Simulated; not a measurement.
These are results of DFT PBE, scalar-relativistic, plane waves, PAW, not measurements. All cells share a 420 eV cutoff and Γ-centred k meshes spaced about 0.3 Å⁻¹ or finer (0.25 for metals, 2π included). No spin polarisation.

A search over trial structures of Sn4P gave this relaxed cell.

```cif
data_structure
_symmetry_space_group_name_H-M 'P-3m1'
_symmetry_Int_Tables_number 164
_cell_length_a 4.0821
_cell_length_b 4.0821
_cell_length_c 9.3369
_cell_angle_alpha 90.000
_cell_angle_beta 90.000
_cell_angle_gamma 120.000
_cell_volume 134.74
loop_
_atom_site_label
_atom_site_type_symbol
_atom_site_symmetry_multiplicity
_atom_site_Wyckoff_symbol
_atom_site_fract_x
_atom_site_fract_y
_atom_site_fract_z
_atom_site_occupancy
Sn1 Sn 2 d 0.66667 0.33333 0.83390 1
Sn2 Sn 2 d 0.66667 0.33333 0.40187 1
P1 P 1 a 0.00000 0.00000 0.00000 1
```

Task: Is it a true minimum?

Result: As far as tested, yes. The phonons on a 2×2×1 q mesh of the computed 5-atom cell show no imaginary mode. (Phonon run: 12×12×4 k mesh, Gaussian smearing of 0.10 eV.) After random moves of the atoms it relaxes back. The optical modes at Γ run from 50 to 161 cm⁻¹, and the highest mode on the mesh lies at 198 cm⁻¹. Around Sn on its first site lie 3 P at 2.82 Å and 3 Sn at 3.22 Å; Sn on its second site has 3 Sn at 2.99 Å and 3 Sn at 3.22 Å; P is surrounded by 6 Sn at 2.82 Å. The phonon run warned that its eigensolver hadn't fully converged.

Phonons of metals hang on the k mesh and the smearing.

Wall time of the runs, where recorded: PBE cell relaxation (5 atoms), 81 s on one thread; PBE phonon run, 5.6 min on 3 threads. They ran on Intel Xeon at 2.7 GHz. Launch command of the longer: `dft run input.yaml --threads 3 --pin off --max-ram 7680MiB --backend cpu --events-out ev --progress --plain --runs-dir out`. The times give a sense of scale, and aren't a controlled comparison. The hosts were shared, so the times are rough. The program was a development build.
